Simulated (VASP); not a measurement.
Wanted: the native input for a VASP 6.6.1 run.

* Task: electric field gradients
* Functional: r2SCAN
* Potentials or basis: VASP PAW PBE potentials, release 64 (H, C, N, O)
* Cutoff: 520 eV
* k mesh: 4 × 4 × 5
* Occupations: fermi-dirac, width 0.02 eV
* Spin: no spin polarisation
* Dipole correction: no
* Further INCAR settings: LREAL = Auto; ALGO = Normal; EDIFF = 1e-08; NBANDS = 38

H4CN2O:

```
H C N O
1.0
     5.57800    0.00000    0.00000
     0.00000    5.57800    0.00000
     0.00000    0.00000    4.68600
H C N O
8 2 4 2
Cartesian
  1.4485 4.2375 1.3329
  4.2375 4.1295 3.3531
  4.1295 1.3405 1.3329
  1.3405 1.4485 3.3531
  0.8017 3.5907 4.5124
  3.5907 4.7763 0.1736
  4.7763 1.9873 4.5124
  1.9873 0.8017 0.1736
  0.0000 2.7890 1.5475
  2.7890 0.0000 3.1385
  0.8144 3.6034 0.8455
  3.6034 4.7636 3.8405
  4.7636 1.9746 0.8455
  1.9746 0.8144 3.8405
  0.0000 2.7890 2.8201
  2.7890 0.0000 1.8659
```

The cell comes from a database or a generator and needn't be the stable form of this composition.

The input as run:

POSCAR

```
H4CN2O
1.0
    5.5780000000      0.0000000000      0.0000000000
    0.0000000000      5.5780000000      0.0000000000
    0.0000000000      0.0000000000      4.6860000000
H C N O
8 2 4 2
Direct
    0.2596807353      0.7596807353      0.2844454171
    0.7596807353      0.7403192647      0.7155545829
    0.7403192647      0.2403192647      0.2844454171
    0.2403192647      0.2596807353      0.7155545829
    0.1437303070      0.6437303070      0.9629631059
    0.6437303070      0.8562696930      0.0370368941
    0.8562696930      0.3562696930      0.9629631059
    0.3562696930      0.1437303070      0.0370368941
    0.0000000000      0.5000000000      0.3302353354
    0.5000000000      0.0000000000      0.6697646646
    0.1460098737      0.6460098737      0.1804389243
    0.6460098737      0.8539901263      0.8195610757
    0.8539901263      0.3539901263      0.1804389243
    0.3539901263      0.1460098737      0.8195610757
    0.0000000000      0.5000000000      0.6018241006
    0.5000000000      0.0000000000      0.3981758994
```

INCAR.step1

```
PREC = Accurate
ENCUT = 520
ISMEAR = -1
SIGMA = 0.02
LREAL = Auto
LASPH = T
NELM = 60
NBANDS = 38
GGA = PE
ALGO = Normal
EDIFF = 1E-4
LWAVE = T
LCHARG = F
```

INCAR.step2

```
PREC = Accurate
ENCUT = 520
EDIFF = 1E-8
ISMEAR = -1
SIGMA = 0.02
LREAL = Auto
LASPH = T
NELM = 60
ALGO = Normal
ISIF = 2
LWAVE = F
LCHARG = F
METAGGA = R2SCAN
LMIXTAU = T
LEFG = T
NBANDS = 38
ISTART = 1
```

KPOINTS

```
Automatic mesh
0
Gamma
  4 4 5
```

Potentials or basis: VASP PAW PBE potentials, release 64 (H, C, N, O).

Launch:

```console
$ cat potpaw_PBE.64/H/POTCAR potpaw_PBE.64/C/POTCAR potpaw_PBE.64/N/POTCAR potpaw_PBE.64/O/POTCAR > POTCAR
$ cp INCAR.step1 INCAR
$ mpirun -np 1 vasp_std > vasp.out
$ cp INCAR.step2 INCAR
$ mpirun -np 1 vasp_std > vasp.out
```

Results of the run:

```yaml
Pressure: -1.9 GPa
Largest_force: 0.284 eV/Å
Band_gap_on_the_k_mesh: 5.56 eV, direct
```

Caveat: the PAW data sets were made with another functional, which shifts forces and pressure a little; an odd mesh through Γ misses points on the zone boundary, where band edges often lie.

Wall time 5.9 min on 1 thread of Intel(R) Xeon(R) Platinum 8488C (Sapphire Rapids), with other jobs on the host, peak memory 0.28 GiB.
